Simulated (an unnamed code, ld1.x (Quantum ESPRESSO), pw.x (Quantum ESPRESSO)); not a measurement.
Equation-of-state test of one TM potential (aluminium)

Al (Z = 13), norm-conserving Troullier–Martins (Kleinman–Bylander form), made with ld1.x (Quantum ESPRESSO) 7.5 (LDA (PW92), scalar-relativistic). Core [Ne], reference 3s2 3p0.75 (charge +0.25). Waves: 3s (bound): rc 1.85 bohr; 3p (bound): rc 2.35 bohr. Local part: the p channel. Core correction: none.

Atomic tests: cutoffs needed: 10 Ry and 30 Ry (the cutoffs (Ry, on a coarse ladder) from which the occupation-weighted sum of valence levels, in a spherical-Bessel basis at the reference potential, stays within 10 and 1 mRy of its value at 400 Ry); ghost test: no extra level below or beside the all-electron valence levels (s, p, d, f tested) (spherical-Bessel basis up to 400 Ry, 20 bohr box); largest excitation error: +81 meV (all-electron minus pseudo) for 3s1 3p0, out of 7 test configurations.

Crystal test: bcc Al in pw.x 7.5, no spin, 14³ k-points, Fermi–Dirac smearing 0.01 Ry, cutoffs 40/160 Ry. The reference is all-electron LAPW (unnamed code) with the same functional, mesh and smearing; V0 and B0 come from Birch–Murnaghan fits to the pressures at five volumes. Errors are pseudo minus all-electron; Δ is the rms difference of the E(V) curves that follow from these fits, minima aligned, over ±6 % about the mean V0. Mesh and smearing are coarse, so the numbers serve the comparison and aren't converged zero-temperature values; the lattice is a test structure that the element need not adopt.

All-electron: a0 = 3.191 Å (V0 = 16.24 Å³/atom), B0 = 73.6 GPa.

**Question.** How far does the potential miss the all-electron equation of state?

**Answer.** mean pressure error (GPa): +8.84. The pressure does not cross zero within the volumes sampled, so no fit is given. This is a poor potential for the solid.

```tsv
V (Å³/atom)	P all-electron (GPa)	P pseudo (GPa)
15.411	4.35	14.59
15.816	2.08	11.56
16.222	0.10	8.88
16.628	-1.63	6.51
17.033	-3.14	4.41
```

**Question.** At the middle volume, how do free energy and pressure move when the wave cutoff is lowered (ecutrho kept at four times it)?

**Answer.**

```tsv
cutoff (Ry)	shift of F (meV/atom)	shift of P (GPa)
18	+31.0	-0.26
24	+14.7	-0.48
32	+1.4	-0.13
```

The run at the middle volume (104 k-points, 6 iterations) took about 4.5 s on one core of a shared host (Neoverse-V1, 64 threads, 503 GiB, load 46).
